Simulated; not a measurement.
**Pressure against volume in Cu2O**

It was reached by relaxing an invented guess, and it needn't be the stable form of this composition.

Computed with DFT PBE, scalar-relativistic, plane waves, PAW. Cutoff 420 eV, Γ-centred 6×6×6 mesh (6-atom cell), Gaussian smearing of 0.02 eV, no spin polarisation.

```
Cu O
1.0
     0.00000    4.24280    4.24280
     4.24280    0.00000    4.24280
     4.24280    4.24280    0.00000
Cu O
4 2
Direct
  0.62500 0.12500 0.12500
  0.12500 0.62500 0.12500
  0.12500 0.12500 0.62500
  0.12500 0.12500 0.12500
  0.00000 0.00000 0.00000
  0.25000 0.25000 0.25000
```

The cell was set to several volumes, with shape and atoms relaxed at each where symmetry leaves them free. Pressure is positive in compression, and energies count from the lowest row.

```
row  V (Å³/atom)  P (GPa)  ΔE (meV/atom)  gap on mesh (eV)
  1       22.404     8.84           74.7              1.26
  2       23.167        ?              ?                 ?
  3       23.931     3.67           16.5              1.15
  4       24.695     1.68            3.8              1.09
  5       25.459     0.00            0.0              1.05
  6       26.222    -1.42            3.5              1.00
  7       26.986    -2.62           13.2              0.95
  8       28.005    -3.93           34.2              0.90
```

Question: Find B = −V·ΔP/ΔV from rows 4 and 6 and from rows 1 and 3, and from the two its slope B′ and its value B0 at zero pressure.

Answer: Rows 4 and 6 give −(24.695 + 26.222)/2 × (-1.42 − (1.68))/(26.222 − 24.695) = 51.7 GPa at a mean pressure of 0.13 GPa. Rows 1 and 3 give −(22.404 + 23.931)/2 × (3.67 − (8.84))/(23.931 − 22.404) = 78.4 GPa at a mean pressure of 6.25 GPa. So B′ = (78.4 − 51.7)/(6.25 − (0.13)) = 4.36 and B0 = 51.7 − 4.36 × (0.13) = 51.1 GPa. A third-order Birch–Murnaghan fit to all the energies gives B0 = 51.5 GPa and B′ = 4.6.

Question: Estimate the pressure and energy of row 2.

Answer: From row 5, V0 = 25.459 × (1 + (0.00)/51.1) = 25.459 Å³/atom. Murnaghan's form P = (B0/B′)·[(V0/V)^B′ − 1] gives (51.1/4.36) × [(25.459/23.167)^4.36 − 1] = 5.96 GPa; the computed pressure is 6.03 GPa, so the estimate is off by -0.07 GPa. The work of compression from row 3, with the mean of the two pressures, gives ΔE = 16.5 + (5.96 + 3.67)/2 × (23.931 − 23.167)/160.2 × 1000 = 39.5 meV/atom (1 eV/Å³ = 160.2 GPa); the computed value is 39.5 meV/atom.

Question: Fit the gap against pressure through the other rows and estimate it at the computed pressure of row 2.

Answer: Over the 7 rows the mean pressure is 0.8886 GPa and the mean gap is 1.057 eV. The sums of products of deviations are S_xx = 113.2 and S_xy = 3.169, so the slope is 3.169/113.2 = 0.02799 (r = 0.99, rms misfit 0.02 eV). At 6.03 GPa the line gives 1.057 + (0.02799) × (6.03 − 0.8886) = 1.20 eV. The computed value is 1.20 eV, so the line is off by 0.00 eV, no more than the largest miss among the fitted rows (0.02 eV).

Kohn–Sham gaps at this level usually fall short of measured ones. No Hubbard U is applied to the 3d shell of Cu. All volumes keep the k mesh of the relaxed cell. Symmetry constrained the relaxation, so the result can be a saddle point.

Wall-clock times with 6 atoms in the input, where recorded: PBE single point (7 runs), 6.8 to 11 s each; PBE cell relaxation, 64 s. They ran on one thread of Arm Neoverse V1. Launch command: `dft run input.yaml --threads 1 --pin off --max-ram 2560MiB --backend cpu --events-out ev --progress --plain --runs-dir out`. This isn't a like-for-like benchmark. The hosts were shared with other jobs. The program was a development build.
